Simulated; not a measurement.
Sn2As: vibrational free energy, entropy and heat capacity

Computed with DFT PBE, scalar-relativistic, plane waves, PAW. Settings: 420 eV plane-wave cutoff, Γ-centred 12×12×8 mesh, Fermi-Dirac smearing of 0.15 eV. No spin polarisation. Phonons by linear response, acoustic sum rule imposed.

The cell, relaxed at this level:
```
Sn As
1.0
     4.08885    0.00000    0.00000
    -2.04443    3.54105    0.00000
     0.00000    0.00000    5.53756
Sn As
2 1
Direct
  0.33333 0.66667 0.69822
  0.66667 0.33333 0.30178
  0.00000 0.00000 0.00000
```

The structure comes from a generated guess, relaxed at this level; another structure or a mixture of phases may lie lower. In a metal, frequencies and elastic constants depend on the k mesh and the smearing, soft modes and shear constants most. Spin–orbit coupling is left out, which matters for heavy elements. The q mesh is coarse, so values between its points are rough.

Force constants from linear response on a 2×2×1 q mesh, interpolated to a fine mesh.

Phonon density of states, in bins of 5 cm⁻¹:
bin centre (cm⁻¹), share of modes (%) and a bar:
```
      2.5        0.0
      7.5        0.0
     12.5        0.1
     17.5        0.1
     22.5        0.2 #
     27.5        0.3 #
     32.5        0.5 ##
     37.5        0.8 ###
     42.5        1.5 ######
     47.5        3.6 ##############
     52.5        5.5 #####################
     57.5        6.8 ##########################
     62.5        6.5 #########################
     67.5        7.6 #############################
     72.5        6.6 ##########################
     77.5        6.2 ########################
     82.5        7.7 ##############################
     87.5        4.1 ################
     92.5        3.8 ###############
     97.5        3.1 ############
    102.5        1.0 ####
    107.5        0.9 ###
    112.5        6.6 ##########################
    117.5        7.3 ############################
    122.5        5.2 ####################
    127.5        5.4 #####################
    132.5        5.0 ####################
    137.5        3.6 ##############
    142.5        0.0
```

(1) Give the zero-point energy per atom.

(2) How large are the vibrational entropy and heat capacity at 300 K?

(3) Tabulate them against temperature.

Results:

(1) 16.3 meV.

(2) S = 5.80 k_B and C_V = 2.95 k_B per atom, 98 % of the Dulong–Petit value.

(3)
| T (K) | F_vib (meV/atom) | S (k_B/atom) | C_V (k_B/atom) |
| --- | --- | --- | --- |
| 100 | 6.4 | 2.69 | 2.61 |
| 200 | -25.9 | 4.61 | 2.89 |
| 300 | -71.1 | 5.80 | 2.95 |
| 400 | -124.9 | 6.65 | 2.97 |
| 500 | -185.2 | 7.31 | 2.98 |
| 600 | -250.6 | 7.86 | 2.99 |
| 700 | -320.4 | 8.32 | 2.99 |
| 800 | -393.8 | 8.72 | 2.99 |
| 900 | -470.5 | 9.07 | 2.99 |
| 1000 | -550.1 | 9.39 | 3.00 |

Time and hardware: the PBE phonon run behind this took 20 min (wall time) on one thread of Intel Xeon at 2.5 GHz (Skylake/Cascade Lake), with a peak memory of 1.7 GiB. The command was `dft run input.yaml --threads 1 --pin off --max-ram 2560MiB --backend cpu --events-out ev --progress --plain --runs-dir out`. The host was shared, and the program was a development build.
